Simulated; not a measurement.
All numbers below come from DFT PBE, scalar-relativistic, plane waves, PAW. All cells share a 420 eV cutoff and Γ-centred k meshes spaced at most about 0.3 Å⁻¹ (about 0.25 or finer for metals, 2π included). No spin polarisation.

Temperature and zero-point effects are left out.

Problem. Which of these relaxed structures of GaSbTe₂S is the lowest in energy?
A.

```xyz
10
Lattice="4.1568 0.0000 0.0000 0.0000 8.0352 0.0000 -1.6070 0.0000 9.9376" Properties=species:S:1:pos:R:3 pbc="T T T"
Ga    1.1981    1.2440    0.4124
Ga    1.1981    6.7912    0.4124
Sb    3.2159    1.9881    4.7276
Sb    3.2159    6.0471    4.7276
Te    3.2853    5.8251    1.7836
Te    3.2853    2.2102    1.7836
Te   -0.0751    5.4102    8.0656
Te   -0.0751    2.6250    8.0656
S     1.6481    4.0176    4.7974
S     1.6212    0.0000    4.9763
```

B.

```xyz
5
Lattice="5.3918 0.0000 0.0000 0.0000 5.3918 0.0000 0.0000 0.0000 4.9246" Properties=species:S:1:pos:R:3 pbc="T T T"
Ga    2.6959    2.6959    0.0000
Sb    0.0000    0.0000    0.0000
Te    2.6959    0.0000    2.4623
Te    0.0000    2.6959    2.4623
S     2.6959    2.6959    2.4623
```

C.

```xyz
5
Lattice="3.3932 0.0000 0.0000 0.0000 4.1964 0.0000 0.0000 0.0000 11.5095" Properties=species:S:1:pos:R:3 pbc="T T T"
Ga    0.0000    2.0982    0.0000
Sb    0.0000    2.0982    5.7548
Te    0.0000    2.0982    2.6712
Te    0.0000    2.0982    8.8383
S     1.6966    0.0000    5.7548
```

D.

```xyz
5
Lattice="4.6754 0.0000 0.0000 0.0000 4.6754 0.0000 0.0000 0.0000 7.7665" Properties=species:S:1:pos:R:3 pbc="T T T"
Ga    2.3377    2.3377    6.6340
Sb    0.0000    0.0000    2.0414
Te    2.3377    0.0000    4.2321
Te    0.0000    2.3377    4.2321
S     0.0000    0.0000    7.4444
```

Solution. A. The next of these, D, lies 251 meV/atom higher. Forms: A Pm; D P4mm; C Pmmm; B P4/mmm. A holds Te–Te pairs (shortest 2.79 Å) (bonds between like non-metal atoms; other contacts aren't counted). Origin: A, invented, then shaken at random and relaxed again; B, C and D, invented. Shaken at random and relaxed again, C falls into A, 285 meV/atom lower, so it is a saddle point or a shallow minimum.

Weakly bound directions are ill-defined at this level, which has no dispersion term (P4mm), and this can change margins and order among such cells. Spin–orbit coupling, which can matter for Sb and Te, is left out. Cells without such a test can be saddle points. Some candidate types were left out of the draw beforehand, so a known form may be missing.
